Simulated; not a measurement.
An input:

```yaml
crystal:
  lattice:
    - [14.0, 0.0, 0.0]
    - [0.0, 14.4, 0.0]
    - [0.0, 0.0, 14.8]
  atoms:
    - { symbol: Pb, position: [0.5, 0.5, 0.5], spin: 2.0 }
  symmetry: { detect: false, time_reversal: true }
hamiltonian:
  xc: r2scan
  pseudopotentials:
    kind: paw
    paw:
      Pb: "pseudopotentials/Pb.paw"
basis:
  ecutwfc: 500
  fft_grid_basis: typed
kpoints:
  mp_grid: { grid: [1, 1, 1], shift: [0, 0, 0] }
magnetization:
  spin_polarized: true
scf:
  occupations: { method: fermi_dirac, width: 0.01 }
output:
  write_density: true
  write_potential: true
  elf: true
  volumetric_format: npy
```

Output

```
Engine: dft, x86_64-unknown-linux-gnu
Pseudopotentials: kind: paw
Pseudopotential: Pb, paw, valence charge 14, recommended cutoff 500 eV (meta_gga) 
Functional definition: r2SCAN
  parameter k0 = 0.174
  parameter k1 = 0.065
  parameter a1 = 4.9479
  exchange = r2scan_x(k0 = k0, k1 = k1, a1 = a1)
  correlation = r2scan_c
Crystal: 1 atoms, lattice volume = 2983.680 Å³
Basis set: ecut = 500 eV, 75747 PW (Γ), exchange–correlation on 432×432×432 points (64 copies of the dense FFT grid, shifted against one another)
Bands: 12, of which v1, the nominal top of the filled ones, is band 7 counted from 1 (6 counted from 0)
Symmetry: 1 space group operations
k-points: 1
Non-local potential: Pb, projectors of the file, l = 0: 2, l = 1: 2, l = 2: 2, l = 3: 2
PAW form: soft (Blöchl's): semilocal exchange-correlation on the pseudo side does not see the compensation charge
PAW frozen core: Pb, regenerated for the run's functional (the file was generated under x = pbe(κ = 0.804, μ = 0.2195149727645171), c = pbe(β = 0.06672455060314922))
PAW one-centre angular grid: Pb, 590 points (default); XC on 160 Gauss nodes
Initial density: superposition of atomic densities (neutral atoms: chi_scale 0, normalization atom)
Starting moments: Σ|m| = 2 μB on 1 of 1 site
Initial wavefunctions: pseudopotential atomic-orbital guess
Functional: x = r2scan, c = r2scan; τ floored in thin density (d = 2e-4 eV/Å³)
iter 1 solved again at ethr=1.17e-4 eV; its pass at ethr=3.10e-3 eV (dr2=1.64e-2 eV) is discarded
SCF iter   1: F=—  HF=-11916.957429 eV  |F-HF|=—  |Δ(HF+E_count)|=         —  Δρ=7.36e-3 (↑6.70e-3 ↓7.36e-3)  dr2=1.87e-2  dr2_τ=2.17e-2  dr2_m=1.35e0  M=2.000 μB ∫|m|=2.000 μB  β_m=0.30  ethr=1.17e-4  ⟨swp⟩=4.5  Hψ=197  notcnv=0
spin=Collinear: Resta preconditioning applied to the charge; magnetization (m = ρ↑ − ρ↓) channel mixes plain (no charge-response kernel on spin).
SCF iter   2: F=—  HF=-11917.298009 eV  |F-HF|=—  |Δ(HF+E_count)|=   3.41e-1  Δρ=5.19e-3 (↑4.91e-3 ↓5.19e-3)  dr2=3.59e-3  dr2_τ=5.23e-3  dr2_m=6.96e-1  M=2.000 μB ∫|m|=2.000 μB  β_m=1.00  ethr=1.17e-4  ⟨swp⟩=5.0  Hψ=77  notcnv=0  κ⁻¹=1.0e0(r=1)
spin-set hold released at iteration 2 (site moments show no strong build): the magnetisation degrees of freedom join the quasi-Newton model from the next iteration; the mixer history was kept
SCF iter   3: F=—  HF=-11917.711423 eV  |F-HF|=—  |Δ(HF+E_count)|=   4.13e-1  Δρ=4.67e-4 (↑4.67e-4 ↓3.97e-4)  dr2=3.03e-3  dr2_τ=1.75e-4  dr2_m=4.83e-3  M=2.000 μB ∫|m|=2.012 μB  β_m=1.20  ethr=2.56e-5  ⟨swp⟩=9.0  Hψ=115  notcnv=0  defer=2  κ⁻¹=3.1e-2(r=2)
SCF iter   4: F=—  HF=-11917.827632 eV  |F-HF|=—  |Δ(HF+E_count)|=   1.16e-1  Δρ=1.54e-3 (↑1.54e-3 ↓9.00e-5)  dr2=1.62e-1  dr2_τ=7.50e-4  dr2_m=1.49e-2  M=2.000 μB ∫|m|=2.024 μB  β_m=1.20  ethr=2.16e-5  ⟨swp⟩=5.0  Hψ=62  notcnv=0  defer=2  κ⁻¹=3.1e-2(r=3)
...
Mixer restart at iter 29: flushing history
SCF iter  30: F=-11918.021498 eV  HF=-11917.994580 eV  |F-HF|=2.69e-2  |Δ(HF+E_count)|=   2.03e-2  Δρ=9.71e-4 (↑9.71e-4 ↓5.87e-4)  dr2=1.52e-1  dr2_τ=6.65e-4  dr2_m=1.40e-3  M=2.000 μB ∫|m|=2.018 μB  β_m=1.20  ethr=5.20e-6  ⟨swp⟩=8.0  Hψ=108  notcnv=0  defer=4  κ⁻¹=1.0e0(r=1)
SCF iter  31: F=-11918.021645 eV  HF=-11917.988421 eV  |F-HF|=3.32e-2  |Δ(HF+E_count)|=   6.16e-3  Δρ=8.62e-4 (↑8.62e-4 ↓5.38e-4)  dr2=1.24e-1  dr2_τ=8.70e-4  dr2_m=1.04e-3  M=2.000 μB ∫|m|=2.018 μB  β_m=1.20  ethr=5.20e-6  ⟨swp⟩=7.5  Hψ=105  notcnv=0  defer=3  κ⁻¹=3.4e-1(r=2)
SCF iter  32: F=-11918.024838 eV  HF=-11917.995228 eV  |F-HF|=2.96e-2  |Δ(HF+E_count)|=   6.81e-3  Δρ=7.56e-4 (↑7.56e-4 ↓4.73e-4)  dr2=9.56e-2  dr2_τ=6.31e-4  dr2_m=8.88e-4  M=2.000 μB ∫|m|=2.018 μB  β_m=1.20  ethr=5.20e-6  ⟨swp⟩=7.0  Hψ=105  notcnv=0  defer=3  κ⁻¹=4.5e-2(r=3)
SCF iter  33: F=-11918.026831 eV  HF=-11918.008898 eV  |F-HF|=1.79e-2  |Δ(HF+E_count)|=   1.37e-2  Δρ=1.11e-3 (↑1.11e-3 ↓2.66e-4)  dr2=1.13e-1  dr2_τ=2.86e-4  dr2_m=5.68e-3  M=2.000 μB ∫|m|=2.018 μB  β_m=1.20  ethr=5.20e-6  ⟨swp⟩=7.5  Hψ=99  notcnv=0  defer=3  κ⁻¹=3.0e-2(r=4)
SCF iter  34: F=-11918.026791 eV  HF=-11918.005671 eV  |F-HF|=2.11e-2  |Δ(HF+E_count)|=   3.23e-3  Δρ=1.12e-3 (↑1.12e-3 ↓2.64e-4)  dr2=1.12e-1  dr2_τ=3.03e-4  dr2_m=6.23e-3  M=2.000 μB ∫|m|=2.018 μB  ethr=5.20e-6  ⟨swp⟩=16.5  Hψ=286  notcnv=0
Mixer restart at iter 34: flushing history
iteration 34: the SCF's residuals had fallen too slowly under its mixing. It goes on by minimising its free energy, and can end on another state than longer mixing would; under `scf.algorithm: density_mixing` no SCF does so, but by `scf.convergence.dm_fallback`
SCF iter  35: F=—  HF=-11918.036636 eV  |F-HF|=—  |Δ(HF+E_count)|=   3.10e-2  Δρ=1.32e-4 (↑1.32e-4 ↓1.08e-4)  dr2=1.12e-3  dr2_τ=2.94e-5  dr2_m=9.05e-5  M=2.000 μB ∫|m|=2.016 μB  ethr=5.20e-6  ⟨swp⟩=11.5  Hψ=330  notcnv=0
SCF iter  36: F=—  HF=-11918.037298 eV  |F-HF|=—  |Δ(HF+E_count)|=   6.61e-4  Δρ=3.15e-5 (↑3.15e-5 ↓2.86e-5)  dr2=1.05e-4  dr2_τ=5.66e-7  dr2_m=2.62e-6  M=2.000 μB ∫|m|=2.016 μB  ethr=5.20e-6  ⟨swp⟩=9.0  Hψ=197  notcnv=0
SCF iter  37: F=—  HF=-11918.037273 eV  |F-HF|=—  |Δ(HF+E_count)|=   2.50e-5  Δρ=3.88e-6 (↑3.88e-6 ↓2.48e-6)  dr2=1.60e-6  dr2_τ=2.51e-8  dr2_m=7.40e-8  M=2.000 μB ∫|m|=2.016 μB  ethr=7.52e-7  ⟨swp⟩=7.5  Hψ=162  notcnv=0
SCF iter  38: F=—  HF=-11918.037273 eV  |F-HF|=—  |Δ(HF+E_count)|=   8.91e-8  Δρ=1.10e-6 (↑1.10e-6 ↓7.15e-7)  dr2=1.23e-7  dr2_τ=9.18e-10  dr2_m=2.71e-9  M=2.000 μB ∫|m|=2.016 μB  ethr=1.14e-8  ⟨swp⟩=4.5  Hψ=118  notcnv=0
SCF iter  39: F=—  HF=-11918.037273 eV  |F-HF|=—  |Δ(HF+E_count)|=   4.98e-8  Δρ=4.22e-7 (↑3.52e-7 ↓4.22e-7)  dr2=1.39e-8  dr2_τ=1.48e-10  dr2_m=6.47e-10  M=2.000 μB ∫|m|=2.016 μB  ethr=7.14e-10  ⟨swp⟩=2.0  Hψ=100  notcnv=0
SCF iter  40: F=—  HF=-11918.037273 eV  |F-HF|=—  |Δ(HF+E_count)|=   2.39e-7  Δρ=4.00e-7 (↑4.00e-7 ↓3.91e-7)  dr2=1.02e-8  dr2_τ=3.40e-10  dr2_m=1.15e-9  M=2.000 μB ∫|m|=2.016 μB  ethr=9.91e-11  ⟨swp⟩=2.0  Hψ=120  notcnv=0
SCF iter  41: F=—  HF=-11918.037274 eV  |F-HF|=—  |Δ(HF+E_count)|=   1.50e-6  Δρ=9.09e-7 (↑9.09e-7 ↓6.44e-7)  dr2=4.84e-8  dr2_τ=1.02e-9  dr2_m=4.07e-9  M=2.000 μB ∫|m|=2.016 μB  ethr=7.32e-11  ⟨swp⟩=7.0  Hψ=148  notcnv=0
SCF iter  42: F=—  HF=-11918.037275 eV  |F-HF|=—  |Δ(HF+E_count)|=   6.72e-7  Δρ=5.24e-7 (↑5.24e-7 ↓4.09e-7)  dr2=2.48e-8  dr2_τ=5.37e-10  dr2_m=1.02e-9  M=2.000 μB ∫|m|=2.016 μB  ethr=7.32e-11  ⟨swp⟩=7.0  Hψ=156  notcnv=0
SCF iter  43: F=-11918.037275 eV  HF=-11918.037275 eV  |F-HF|=2.12e-9  |Δ(HF+E_count)|=   5.25e-9  Δρ=1.64e-7 (↑1.64e-7 ↓1.50e-7)  dr2=3.20e-9  dr2_τ=5.77e-11  dr2_m=6.30e-11  M=2.000 μB ∫|m|=2.016 μB  ethr=7.32e-11  ⟨swp⟩=1.5  Hψ=82  notcnv=0
SCF iter  44: F=-11918.037275 eV  HF=-11918.037275 eV  |F-HF|=2.21e-9  |Δ(HF+E_count)|=  3.64e-11  Δρ=1.66e-7 (↑1.66e-7 ↓1.50e-7)  dr2=3.29e-9  dr2_τ=5.79e-11  dr2_m=6.49e-11  M=2.000 μB ∫|m|=2.016 μB  ethr=2.28e-11  ⟨swp⟩=1.0  Hψ=78  notcnv=0
SCF 1 converged in 44 iterations: F = -11918.037275 eV  dr2 = 3.29e-9
at 9 of the mixer's solves, the last at iteration 28, it left a direction of its history that read negative out of its fit and stepped the other way along it
WARN: iteration 44: the free energy's least curvature, by which a run leaves a close that is no minimum, was not read, or the SCF from beside it or across a barrier not made, at this close: the run had been asked to end by then. Run the deck again, in a run directory of its own, to have that done
```

The calculation hadn't finished when its time ran out.

Cost: the run behind this was stopped at its time limit after 20 min of wall time on 4 threads of Intel Xeon Platinum 8259CL (Skylake/Cascade Lake). Launch command: `dft run input.yaml --threads 4 --pin off --max-ram 10240MiB --backend cpu --events-out ev --progress --plain --runs-dir out`. The host was shared, and the program was a development build.
